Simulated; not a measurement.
input.yaml

```yaml
crystal:
  lattice:
    - [3.2939104061, 0.0, 0.0]
    - [0.0, 3.2939104061, 0.0]
    - [0.0, 0.0, 3.2939104061]
  atoms:
    - { symbol: Lu, position: [0.0, 0.0, 0.0] }
hamiltonian:
  xc: revpbe
  pseudopotentials:
    kind: paw
    paw:
      Lu: "pseudopotentials/Lu.paw"
basis:
  ecutwfc: 420
  fft_grid_basis: typed
kpoints:
  mp_grid: { grid: [11, 11, 11], shift: [0, 0, 0] }
magnetization:
  spin_polarized: false
scf:
  occupations: { method: fermi_dirac, width: 0.1 }
  lower_state_search: "off"
output:
  stress: true
  write_density: true
  write_potential: true
  elf: true
  volumetric_format: npy
```

and its output:

```
Engine: dft, aarch64-unknown-linux-gnu
Pseudopotentials: kind: paw
Pseudopotential: Lu, paw, valence charge 25, recommended cutoff 420 eV (normal) 
Functional definition: revPBE
  parameter kappa = 1.245
  parameter beta = 0.06672455060314922
  exchange = pbe_x(kappa = kappa, mu = beta*pi^2/3)
  correlation = pbe_c(beta = beta)
Crystal: 1 atoms, lattice volume = 35.738 Å³
Basis set: ecut = 420 eV, 739 PW (Γ)
Bands: 17, of which v1, the nominal top of the filled ones, is band 13 counted from 1 (12 counted from 0)
Symmetry: 48 space group operations
Space group: Pm-3m (ITA 221), of the structure as read, at distance tolerance 3.3e-5 Å
k-points: 56 of 1331
Non-local potential: Lu, projectors of the file, l = 0: 3, l = 1: 2, l = 2: 2, l = 3: 3
PAW form: soft (Blöchl's): semilocal exchange-correlation on the pseudo side does not see the compensation charge
PAW frozen core: Lu, regenerated for the run's functional, and the local potential with it (the file was generated under x = pbe(κ = 0.804, μ = 0.2195149727645171), c = pbe(β = 0.06672455060314922))
PAW one-centre angular grid: Lu, 590 points (default); XC on 64 Gauss nodes
Initial density: superposition of atomic densities (neutral atoms: chi_scale 0, normalization atom), corrected by the library's trained network
Initial wavefunctions: pseudopotential atomic-orbital guess
Functional: x = revpbe(κ = 1.245, μ = 0.2195149727645171), c = pbe(β = 0.06672455060314922)
SCF iter   1: F=—  HF=-14740.374014 eV  |F-HF|=—  |Δ(HF+E_count)|=         —  Δρ=2.39e-3  dr2=2.84e-3  ethr=1.77e-3  ⟨swp⟩=5.4  Hψ=5190  notcnv=0
SCF iter   2: F=—  HF=-14740.372037 eV  |F-HF|=—  |Δ(HF+E_count)|=   1.98e-3  Δρ=1.80e-3  dr2=8.43e-4  ethr=1.13e-5  ⟨swp⟩=3.2  Hψ=2895  notcnv=0
SCF iter   3: F=—  HF=-14740.369866 eV  |F-HF|=—  |Δ(HF+E_count)|=   2.17e-3  Δρ=7.42e-4  dr2=1.32e-4  ethr=3.37e-6  ⟨swp⟩=3.3  Hψ=2095  notcnv=0
SCF iter   4: F=—  HF=-14740.369683 eV  |F-HF|=—  |Δ(HF+E_count)|=   1.83e-4  Δρ=1.58e-4  dr2=4.39e-6  ethr=5.27e-7  ⟨swp⟩=3.2  Hψ=2203  notcnv=0
SCF iter   5: F=—  HF=-14740.369685 eV  |F-HF|=—  |Δ(HF+E_count)|=   1.86e-6  Δρ=2.35e-5  dr2=1.43e-7  ethr=1.75e-8  ⟨swp⟩=2.9  Hψ=2094  notcnv=0
SCF iter   6: F=—  HF=-14740.369685 eV  |F-HF|=—  |Δ(HF+E_count)|=   1.10e-7  Δρ=3.54e-6  dr2=6.91e-10  ethr=4.00e-10  ⟨swp⟩=14.2  Hψ=10034  notcnv=0
SCF iter   7: F=-14740.369685 eV  HF=-14740.369685 eV  |F-HF|=6.50e-9  |Δ(HF+E_count)|=   2.29e-8  Δρ=6.46e-7  dr2=7.03e-11  ethr=2.76e-12  ⟨swp⟩=9.7  Hψ=7324  notcnv=0
SCF 1 converged in 7 iterations: F = -14740.369685 eV  dr2 = 7.03e-11
SCF converged after 7 iterations
Free energy (F): -14740.369685 eV
Harris-Foulkes:  -14740.369685 eV  (|F-HF|=6.50e-9)
Internal energy: -14740.304346 eV  (E = F + TS)
E sigma→0 (E₀):  -14740.337016 eV
Entropy (-TS):   -0.065338 eV (-65.338 meV/atom)
Fermi energy:    10.895951 eV
--- Per-component energies (eV) ---
  E_band       = -89.507372
  E_kinetic    = 414.781405
  E_local      = -7333.900802  (includes V_loc(G=0)·N_el)
  E_nonlocal   = 576.985451
  E_hartree    = 3077.874116
  E_xc         = -216.575018
  E_vxc        = -255.649128  (∫ρ·V_xc dr)
  E_paw        = -7383.255156  (= ΣΔE_a)
  E_vpaw       = 352.528268  (= ΣTr[D̂ρ^β])
  E_aug_tail   = 0.000036  (compensation charges beyond the density's cutoff)
  E_ewald      = -3876.099452
  E_core_change = -0.114926  (= ΣΔE_core)
  E_smearing   = -0.065338  (= −TS)
  E_closure    = -0.000000  (closes the sum)
  Σ components = -14740.369685   (vs F -14740.369685, Δ=0.00e0)
--- Stress (GPa, compression-positive) ---
       -1.098553      -0.000000       0.000000
        0.000000      -1.098553       0.000000
        0.000000       0.000000      -1.098553
  P = ⅓ Tr σ = -1.0986 GPa (-10.986 kbar)
--- Band table (eV; the first three rows and the last of 56) ---
  k-point 0: bands = ["-45.9993", "-16.4678", "-16.4678", "-16.4678", "5.2890", "5.2890", "5.2890", "5.3122", "5.3122", "5.3122", "5.3357", "5.4413", "10.6119", "10.6119", "16.4424", "16.4424", "16.4424"]
  k-point 1: bands = ["-45.9978", "-16.5007", "-16.4651", "-16.4651", "5.2869", "5.2909", "5.2909", "5.3046", "5.3139", "5.3139", "5.3349", "5.5973", "10.6613", "10.7153", "16.1234", "16.1234", "16.4623"]
  k-point 2: bands = ["-45.9940", "-16.5881", "-16.4577", "-16.4577", "5.2812", "5.2887", "5.2948", "5.2948", "5.3199", "5.3199", "5.3326", "6.0374", "10.7985", "10.9559", "15.4488", "15.4488", "16.5166"]
  k-point 55: bands = ["-45.9467", "-16.7685", "-16.7675", "-16.7675", "5.2819", "5.2824", "5.2824", "5.2843", "5.3328", "5.3328", "5.3340", "10.5843", "10.7234", "10.7234", "16.7797", "16.7797", "16.9854"]
```

Run time: the revPBE equation of state behind this needed 1.7 s of wall time on 2 threads (processor not recorded). The program was a development build.
